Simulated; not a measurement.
This Ge₂Cl structure is the end of a relaxation. The cell was found from a structure generator's guess, not taken from experiment.

The calculation used an electronic-structure code, DFT PBE+D3(BJ), scalar-relativistic, plane waves, PAW. Cutoff 420 eV, Γ-centred mesh, Gaussian smearing, no spin polarisation.

```
CELL_PARAMETERS angstrom
3.27266 0.00000 0.00000
-1.63633 2.83421 0.00000
0.00000 0.00000 13.43388
ATOMIC_POSITIONS crystal
Ge 0.33333 0.66667 0.94752
Ge 0.00000 0.00000 0.27651
Ge 0.66667 0.33333 0.44752
Ge 0.00000 0.00000 0.77651
Cl 0.66667 0.33333 0.11048
Cl 0.33333 0.66667 0.61048
```

Energies over the elements count from the elements' standard structures at the same level (Cl₂ as a molecule), with no fitted energy shifts.

Task: What space group does it have?

Result: P6_3mc (No. 186). Conventional cell: a = 3.273 Å, c = 13.434 Å. Around Ge on its first site lie 3 Cl at 2.89 Å, 3 Ge at 2.97 Å and 6 Ge at 3.27 Å; Ge on its second site is surrounded by 3 Cl at 2.92 Å, 3 Ge at 2.97 Å and 6 Ge at 3.27 Å; Cl is surrounded by 6 Ge at 2.89–2.92 Å and 6 Cl at 3.27 Å.

Task: What is its formation energy per atom?

Result: −0.03 eV/atom. The formation energy is too near zero to say whether this cell lies below the elements.

Task: Is it a metal?

Result: Yes, bands cross the Fermi level on the 12×12×4 mesh.

The last run used a 12×12×4 mesh (in the run's order of axes) for its 6-atom cell and Gaussian smearing of 0.10 eV. For metals, differences of a few meV/atom aren't resolved. Symmetry constrained the relaxation, so the result can be a saddle point.

Wall-clock times with 6 atoms in the input, where recorded: PBE+D3(BJ) single point, 15 s; PBE+D3(BJ) cell relaxation (2 runs), 2.6 to 9.4 min each. They ran on one thread of Intel Xeon at 2.5 GHz (Skylake/Cascade Lake). Launch command: `dft run input.yaml --threads 1 --pin off --max-ram 2560MiB --backend cpu --events-out ev --progress --plain --runs-dir out`. This isn't a like-for-like benchmark. The hosts were shared, so the times are rough. The program was a development build.
